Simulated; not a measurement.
## Structure optimisation: lead, bcc

All numbers below come from DFT, RPBE, plane waves (420 eV) with PAW, scalar-relativistic. The PAW files were generated under PBE, with cores re-solved for the functional.

k-point mesh 11×11×11, Fermi-Dirac smearing 0.1 eV, no spin polarisation. Cell and atoms relax.

Starting structure:

```cif
data_structure
_symmetry_space_group_name_H-M 'P 1'
_symmetry_Int_Tables_number 1
_cell_length_a 3.4028
_cell_length_b 3.4028
_cell_length_c 3.4028
_cell_angle_alpha 109.471
_cell_angle_beta 109.471
_cell_angle_gamma 109.471
_cell_volume 30.33
loop_
_atom_site_label
_atom_site_type_symbol
_atom_site_fract_x
_atom_site_fract_y
_atom_site_fract_z
_atom_site_occupancy
Pb1 Pb 0.00000 0.00000 0.00000 1
```

Q: What cell does the relaxation end in?

A: Im-3m with a = 4.050 Å; 33.20 Å³ per atom against 30.33 at the start (9.5 %).

Q: How much energy does the relaxation gain?

A: 32.1 meV per atom.

Timing: the RPBE relaxation behind this took 2.6 s (wall time) on 2 threads (processor not recorded). The program was a development build.
